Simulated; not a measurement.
An input (plane waves, PAW) for NiSb in the rocksalt structure that has something wrong with it:

```yaml
crystal:
  lattice:
    - [0.0, 2.6337378275, 2.6337378275]
    - [2.6337378275, 0.0, 2.6337378275]
    - [2.6337378275, 2.6337378275, 0.0]
  atoms:
    - { symbol: Ni, position: [0.5, 0.5, 0.5], spin: 0.8 }
    - { symbol: Sb, position: [0.0, 0.0, 0.0] }
basis:
  ecutwfc: 420
  ecutrho_ratio: 4
kpoints:
  mp_grid: { grid: [12, 12, 12], kspacing: 0.3 }
hamiltonian:
  xc: pbe
scf:
  occupations: { method: gaussian, width: 0.05 }
  max_iter: 100
output:
  forces: true
  stress: true
magnetization:
  spin_polarized: true
```

Launched as:
```sh
dft run input.yaml --threads 2 --pin off --max-ram 2662MiB --backend cpu --events-out ev --progress --plain --runs-dir out
```

Problem. What is wrong with it?

Solution. Both a mesh and a spacing. Against the sound input: kpoints.mp_grid.kspacing: 0.3 (the cap on iterations is only a precaution).

What the program printed:

```
Error: invalid value for `kpoints.mp_grid.kspacing`: mutually exclusive with `grid` — set one or the other
```

The input was refused before any iteration. Run time: 0.05 s on 2 threads of Arm Neoverse V2 (shared host), peak memory 0.075 GiB. The run before the change (PBE, 420 eV, 12×12×12 mesh) gave:

| run | P (GPa) | gap on the mesh (eV) | cell moment (μB) | largest force component (eV/Å) |
| --- | --- | --- | --- | --- |
| sound | 0.0 | metal | 0.00 | 0.000 |

The two runs also differ in their start: the sound one had the moments 0.05, 0.00 μB typed, and went on from the state of an earlier run.

This is a trial structure; measured cells of the compound in the Crystallography Open Database are in space group P63/mmc.
